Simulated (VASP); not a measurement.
# CoSi8H (an interface model) in VASP: relaxation of the atoms with PBE

Aim: the relaxation of the atoms of CoSi8H (an interface model) with PBE.

Program: VASP 6.6.1. These are calculated values, not measurements. Logs are shortened: lines on timing, memory, paths and dates and some standing lists are left out, and cuts for length are marked.

### 1 The crystal as given

The cell holds a interface, 10 atoms: a = 3.867 Å, b = 3.867 Å, c = 24.310 Å, α = 90.00°, β = 90.00°, γ = 120.00°.

The cell was built by a generator and needn't be a form met in nature.

### 2 Relaxation of the atoms, PBE

INCAR reads:

```
SYSTEM = CoSi8H
PREC     = Accurate       ! precision mode
ENCUT    = 520            ! plane-wave cutoff, eV
EDIFF    = 1E-7           ! SCF threshold, eV
ISMEAR   = 1              ! smearing method
SIGMA    = 0.1            ! smearing width, eV
LREAL    = .False.        ! projectors in reciprocal space
LASPH    = .True.         ! aspherical terms in the spheres
NELM     = 120            ! most SCF steps
ALGO     = Fast           ! electronic algorithm
ISIF     = 2              ! what is computed and relaxed
LWAVE    = .False.        ! write WAVECAR
LCHARG   = .False.        ! write CHGCAR
LDIPOL   = .True.       
IDIPOL   = 3            
DIPOL    = 0.5 0.5 0.514
GGA      = PE             ! functional
IBRION   = 2              ! ionic algorithm
NSW      = 90             ! ionic steps
EDIFFG   = -0.02          ! ionic threshold
KPAR     = 4
```

KPOINTS reads:

```
Automatic mesh
0
Gamma
  10 10 1
  0 0 0
```

POSCAR reads:

```
CoSi8H
1.0
    3.8668983000      0.0000000000      0.0000000000
   -1.9334491000      3.3488322000      0.0000000000
    0.0000000000      0.0000000000     24.3101565600
Si Co H
8 1 1
Direct
    0.0000000000      0.0000000000      0.3085130300
    0.6666670000      0.3333330000      0.3409822100
    0.6666670000      0.3333330000      0.4383897700
    0.3333330000      0.6666670000      0.4708589500
    0.3333330000      0.6666670000      0.5682665000
    0.0000000000      0.0000000000      0.6007356900
    0.0000000000      0.0000000000      0.6912328400
    0.3333330000      0.6666670000      0.7531895800
    0.6666670000      0.3333330000      0.7222112100
    0.0000000000      0.0000000000      0.2468104200
```

Potentials or basis: VASP PAW PBE potentials, release 64 (Si, Co, H).

Started as:

```bash
$ cat potpaw_PBE.64/Si/POTCAR potpaw_PBE.64/Co/POTCAR potpaw_PBE.64/H/POTCAR > POTCAR
$ mpirun -np 4 vasp_std > vasp.out
```

OUTCAR:

```text
SYSTEM = CoSi8H
   PREC = Accurate
   ENCUT = 520
   EDIFF = 1E-7
   ISMEAR = 1
   LREAL = .False.
   LASPH = .True.
   NELM = 120
   ISIF = 2
   GGA = PE
   IBRION = 2
   NSW = 90
   EDIFFG = -0.02

 ion  position               nearest neighbor table
   1  0.000  0.000  0.309-  10 1.50   2 2.37   2 2.37   2 2.37
   2  0.667  0.333  0.341-   1 2.37   1 2.37   1 2.37   3 2.37
   3  0.667  0.333  0.438-   4 2.37   4 2.37   4 2.37   2 2.37
   4  0.333  0.667  0.471-   3 2.37   3 2.37   3 2.37   5 2.37
   5  0.333  0.667  0.568-   6 2.37   6 2.37   6 2.37   4 2.37
   6  0.000  0.000  0.601-   7 2.20   5 2.37   5 2.37   5 2.37
   7  0.000  0.000  0.691-   6 2.20   9 2.36   9 2.36   9 2.36   8 2.69   8 2.69   8 2.69
   8  0.333  0.667  0.753-   9 2.36   9 2.36   9 2.36   7 2.69   7 2.69   7 2.69
   9  0.667  0.333  0.722-   7 2.36   8 2.36   8 2.36   7 2.36   7 2.36   8 2.36
  10  0.000  0.000  0.247-   1 1.50

  LATTYP: Found a hexagonal cell.
 ALAT       =     3.8668983000
 C/A-ratio  =     6.2867328474

  Lattice vectors:

 A1 = (   3.8668983000,   0.0000000000,   0.0000000000)
 A2 = (  -1.9334491000,   3.3488322000,   0.0000000000)
 A3 = (   0.0000000000,   0.0000000000,  24.3101565600)

Analysis of symmetry for initial positions (statically):
=====================================================================
 Subroutine PRICEL returns:
 Original cell was already a primitive cell.

 Routine SETGRP: Setting up the symmetry group for a
 hexagonal supercell.

 Subroutine GETGRP returns: Found  6 space group operations
 (whereof  6 operations were pure point group operations)
 out of a pool of 24 trial point group operations.

The static configuration has the point symmetry C_3v.

Analysis of symmetry for dynamics (positions and initial velocities):
=====================================================================
 Subroutine PRICEL returns:
 Original cell was already a primitive cell.

 Routine SETGRP: Setting up the symmetry group for a
 hexagonal supercell.

 Subroutine GETGRP returns: Found  6 space group operations
 (whereof  6 operations were pure point group operations)
 out of a pool of 24 trial point group operations.

The dynamic configuration has the point symmetry C_3v.

 Subroutine INISYM returns: Found  6 space group operations
 (whereof  6 operations are pure point group operations),
 and found     1 'primitive' translations

----------------------------------------------------------------------------------------

                                     Primitive cell

  volume of cell :     314.8066

  direct lattice vectors                    reciprocal lattice vectors
     3.866898300  0.000000000  0.000000000     0.258605198  0.149305775  0.000000000
    -1.933449100  3.348832200  0.000000000     0.000000000  0.298611558  0.000000000
     0.000000000  0.000000000 24.310156560     0.000000000  0.000000000  0.041135070

  length of vectors
     3.866898300  3.866898308 24.310156560     0.298611558  0.298611558  0.041135070

  position of ions in fractional coordinates (direct lattice)
     0.000000000  0.000000000  0.308513030
     0.666667000  0.333333000  0.340982210
     0.666667000  0.333333000  0.438389770
     0.333333000  0.666667000  0.470858950
     0.333333000  0.666667000  0.568266500
     0.000000000  0.000000000  0.600735690
     0.000000000  0.000000000  0.691232840
     0.333333000  0.666667000  0.753189580
     0.666667000  0.333333000  0.722211210
     0.000000000  0.000000000  0.246810420

  ion indices of the primitive-cell ions
   primitive index   ion index
                 1           1
                 2           2
                 3           3
                 4           4
                 5           5
                 6           6
                 7           7
                 8           8
                 9           9
                10          10

----------------------------------------------------------------------------------------

 KPOINTS: Automatic mesh

Automatic generation of k-mesh.
 Grid dimensions read from file:
 generate k-points for:   10   10    1

 Generating k-lattice:

  Cartesian coordinates                     Fractional coordinates (reciprocal lattice)
     0.025860520  0.014930578  0.000000000     0.100000000  0.000000000  0.000000000
     0.000000000  0.029861156  0.000000000     0.000000000  0.100000000  0.000000000
     0.000000000  0.000000000  0.041135070     0.000000000  0.000000000  1.000000000

  Length of vectors
     0.029861156  0.029861156  0.041135070

  Shift w.r.t. Gamma in fractional coordinates (k-lattice)
     0.000000000  0.000000000  0.000000000

 Subroutine IBZKPT returns following result:
 ===========================================

 Found     14 irreducible k-points:

 Following reciprocal coordinates:
            Coordinates               Weight
  0.000000  0.000000  0.000000      1.000000
  0.100000 -0.000000  0.000000      6.000000
  0.200000 -0.000000  0.000000      6.000000
  0.300000  0.000000  0.000000      6.000000
  0.400000 -0.000000  0.000000      6.000000
  0.500000  0.000000  0.000000      3.000000
  0.100000  0.100000  0.000000      6.000000
  0.200000  0.100000  0.000000     12.000000
  0.300000  0.100000  0.000000     12.000000
  0.400000  0.100000  0.000000     12.000000
  0.200000  0.200000  0.000000      6.000000
  0.300000  0.200000  0.000000     12.000000
  0.400000  0.200000  0.000000      6.000000
  0.300000  0.300000  0.000000      6.000000
   k-points           NKPTS =     14   k-points in BZ     NKDIM =     14   number of bands    NBANDS=     27
   number of dos      NEDOS =    301   number of ions     NIONS =     10
   total plane-waves  NPLWV = 172800
   dimension x,y,z NGX =    30 NGY =   30 NGZ =  192
   dimension x,y,z NGXF=    60 NGYF=   60 NGZF=  384
   ions per type =               8   1   1
   NGX,Y,Z   is equivalent  to a cutoff of  12.90, 12.90, 13.13 a.u.
   NGXF,Y,Z  is equivalent  to a cutoff of  25.80, 25.80, 26.26 a.u.
 SYSTEM =  CoSi8H
   PREC   = accura    normal or accurate (medium, high low for compatibility)
   ISTART =      0    job   : 0-new  1-cont  2-samecut
   ICHARG =      2    charge: 1-file 2-atom 10-const
   ISPIN  =      1    spin polarized calculation?
   LNONCOLLINEAR =      F non collinear calculations
   LSORBIT =      F    spin-orbit coupling
   LASPH  =      T    aspherical Exc in radial PAW
   ENCUT  =  520.0 eV  38.22 Ry    6.18 a.u.   7.19  7.19 45.20*2*pi/ulx,y,z
   NELM   =    120;   NELMIN=  2; NELMDL= -5     # of ELM steps
   EDIFF  = 0.1E-06   stopping-criterion for ELM
   LREAL  =      F    real-space projection
   EDIFFG = -.2E-01   stopping-criterion for IOM
   NSW    =     90    number of steps for IOM
   IBRION =      2    ionic relax: 0-MD 1-quasi-New 2-CG
   NFREE  =      1    steps in history (QN), initial steepest desc. (CG)
   ISIF   =      2    stress and relaxation
   ISYM   =      2    0-nonsym 1-usesym 2-fastsym
   POTIM  = 0.5000    time-step for ionic-motion
   TEBEG  =    0.0;   TEEND  =   0.0 temperature during run
   PSTRESS=    0.0 pullay stress
   NELECT =      42.0000    total number of electrons
   NUPDOWN=      -1.0000    fix difference up-down
   EMIN   =  10.00;   EMAX   =-10.00  energy-range for DOS
   EFERMI =   0.00;   METHOD = LEGACY
   ISMEAR =     1;   SIGMA  =   0.10  broadening in eV -4-tet -1-fermi 0-gaus
   EFERMI_NEDOS =   21; number of points for ismear=-14 and -15
   IALGO  =     68    algorithm
   IMIX   =      4    mixing-type and parameters
     AMIX     =   0.40;   BMIX     =  1.00
     AMIX_MAG =   1.60;   BMIX_MAG =  1.00
  volume/ion in A,a.u.               =      31.48       212.44
  Fermi-wavevector in a.u.,A,eV,Ry     =   0.836521  1.580795  9.520904  0.699767
  Thomas-Fermi vector in A             =   1.950259
   LORBIT       =      0    0 simple, 1 ext, 2 COOP (PROOUT), +10 PAW based schemes
   GGA     = PE    functional components
   LHFCALC =     F    Hartree Fock is set to
   AEXX    =    0.0000 exact exchange contribution
   IVDW    =     0    specifies the selected vdW correction
   LEPSILON=     F    determine dielectric tensor
   LRPA    =     F    only Hartree local field effects (RPA)
 conjugate gradient relaxation of ions
 non-spin polarized calculation
 RMM-DIIS sequential band-by-band and
 Methfessel and Paxton  Order N= 1 SIGMA  =   0.10
  energy-cutoff  :      520.00
  volume of cell :      314.81
 maximum number of plane-waves:      8528
 NGX is ok and might be reduce to    30
   NGX = 15   NGY = 15   NGZ = 91

 dipolmoment           0.000000      0.000000     -0.002041 electrons x Angstroem

--------------------------------------- Ionic step        1  -------------------------------------------

 number of electron      41.9999999 magnetization

 Free energy of the ion-electron system (eV)
  ---------------------------------------------------
  ext. energy  EPLUGINS =         0.00000000
  ---------------------------------------------------
  free energy    TOTEN  =       -52.78575982 eV

  energy without entropy =      -52.78123880  energy(sigma->0) =      -52.78425281

------------------------ aborting loop because EDIFF is reached ----------------------------------------

  FORCE on cell =-STRESS in cart. coord.  units (eV):
  Direction    XX          YY          ZZ          XY          YZ          ZX
  --------------------------------------------------------------------------------------
  -------------------------------------------------------------------------------------
  Total       -3.3037374     -3.3037375      2.5522557     -0.0000000      0.0000000     -0.0000000
  in kB      -16.8140454    -16.8140457     12.9894531     -0.0000003      0.0000000     -0.0000000
  external PRESSURE =      -6.8795460 kB  Pullay stress =       0.0000000 kB
[... 113 lines left out ...]
  FREE ENERGIE OF THE ION-ELECTRON SYSTEM (eV)
  ---------------------------------------------------
  free  energy   TOTEN  =       -53.0444535930 eV

  energy  without entropy=      -53.0418261706  energy(sigma->0) =      -53.04357779

[... ionic steps 4 to 22 ...]

--------------------------------------- Ionic step       23  -------------------------------------------

 number of electron      42.0000000 magnetization

------------------------ aborting loop because EDIFF is reached ----------------------------------------
[... 83 lines left out ...]
--------------------------------------- Ionic step       25  -------------------------------------------

 number of electron      41.9999999 magnetization

 dipolmoment           0.000000      0.000000      0.038447 electrons x Angstroem

 Free energy of the ion-electron system (eV)
  ---------------------------------------------------
  ext. energy  EPLUGINS =         0.00000000
  ---------------------------------------------------
  free energy    TOTEN  =       -53.15115011 eV

  energy without entropy =      -53.14452393  energy(sigma->0) =      -53.14894138

 E-fermi :   1.2997     XC(G=0):  -5.8939

 val. band max:        1.2866463001   @ k =   0.3000   0.1000   0.0000
 cond. band min:       1.3086279341   @ k =   0.2000   0.2000   0.0000
 fundamental gap:      0.0219816340
 Fermi energy:         1.2996919315

 k-point     1 :       0.0000    0.0000    0.0000
  band No.  band energies     occupation
      1     -10.6529      2.00000
      2     -10.3538      2.00000
      3      -9.7344      2.00000
      4      -8.9328      2.00000
      5      -5.5526      2.00000
      6      -4.5209      2.00000
[... 409 lines left out ...]
     26       4.1371      0.00000
     27       4.9850      0.00000

------------------------ aborting loop because EDIFF is reached ----------------------------------------

 vacuum level on the upper side and lower side of the slab       (xc-potential included)         0.164        -0.343

  FORCE on cell =-STRESS in cart. coord.  units (eV):
  Direction    XX          YY          ZZ          XY          YZ          ZX
  --------------------------------------------------------------------------------------
  -------------------------------------------------------------------------------------
  Total       -0.3877754     -0.3877754     -0.1125952     -0.0000000      0.0000000     -0.0000000
  in kB       -1.9735446     -1.9735447     -0.5730421     -0.0000000      0.0000000     -0.0000000
  external PRESSURE =      -1.5067105 kB  Pullay stress =       0.0000000 kB
[... 25 lines left out ...]
  FREE ENERGIE OF THE ION-ELECTRON SYSTEM (eV)
  ---------------------------------------------------
  free  energy   TOTEN  =       -53.1511501094 eV

  energy  without entropy=      -53.1445239286  energy(sigma->0) =      -53.14894138

 reached required accuracy - stopping structural energy minimisation

 vacuum level on the upper side and lower side of the slab         6.123         5.607
```

Wall time 18 min (4 MPI ranks of Intel Xeon Platinum 8259CL at 2.50GHz (Skylake/Cascade Lake), shared host); peak memory 0.54 GiB.

Results:

```yaml
Free_energy: -53.1512 eV
Energy_gained_by_relaxing: 36.5 meV/atom
Ionic_steps: 25
Largest_force_after_relaxing: 0.019 eV/Å
Band_gap_on_the_k_mesh: none (metal or under the smearing width)
```

Forces in eV/Å, atoms in the order of the input:
```
Si   0.000  0.000  0.019
Si   0.000  0.000  0.002
Si   0.000  0.000  0.000
Si   0.000  0.000  0.013
Si   0.000  0.000 -0.006
Si   0.000  0.000 -0.017
Si   0.000  0.000  0.006
Si   0.000  0.000 -0.015
Co   0.000  0.000  0.011
H    0.000  0.000 -0.013
```

The path:
```tsv
step	energy change (eV)	largest force (eV/Å)	pressure (GPa)
1	0.0000	2.3479	-0.69
2	-0.2522	0.8393	-0.73
3	-0.2587	0.7780	-0.67
4	-0.3213	0.5516	-0.47
5	-0.3419	0.5395	-0.26
6	-0.3542	0.4324	-0.26
7	-0.3574	0.2390	-0.27
8	-0.3622	0.1086	-0.24
9	-0.3624	0.1318	-0.24
10	-0.3635	0.0600	-0.23
11	-0.3638	0.0715	-0.23
12	-0.3644	0.0495	-0.21
13	-0.3644	0.0628	-0.21
14	-0.3649	0.0442	-0.21
15	-0.3649	0.0464	-0.21
16	-0.3651	0.0246	-0.20
17	-0.3651	0.0246	-0.20
18	-0.3652	0.0237	-0.20
19	-0.3652	0.0324	-0.19
20	-0.3652	0.0498	-0.18
21	-0.3653	0.0384	-0.18
22	-0.3653	0.0312	-0.17
23	-0.3654	0.0210	-0.16
24	-0.3654	0.0353	-0.14
25	-0.3654	0.0193	-0.15
```

Final structure:
```
CELL_PARAMETERS angstrom
3.86690 0.00000 0.00000
-1.93345 3.34883 0.00000
0.00000 0.00000 24.31016
ATOMIC_POSITIONS crystal
Si 0.00000 0.00000 0.30941
Si 0.66667 0.33333 0.34075
Si 0.66667 0.33333 0.43807
Si 0.33333 0.66667 0.47055
Si 0.33333 0.66667 0.56810
Si 0.00000 0.00000 0.59980
Si 0.00000 0.00000 0.69806
Si 0.33333 0.66667 0.74425
Co 0.66667 0.33333 0.72464
H 0.00000 0.00000 0.24757
```

Levels at points of the mesh, in eV from the Fermi level:
```csv
k point,band 19,band 20,band 21,band 22,band 23,band 24
"(0.00, 0.00, 0.00)",-0.46,0.34,1.30,1.59,1.64,1.64
"(0.50, 0.00, 0.00)",-1.65,-1.17,-0.84,0.08,0.72,1.31
```
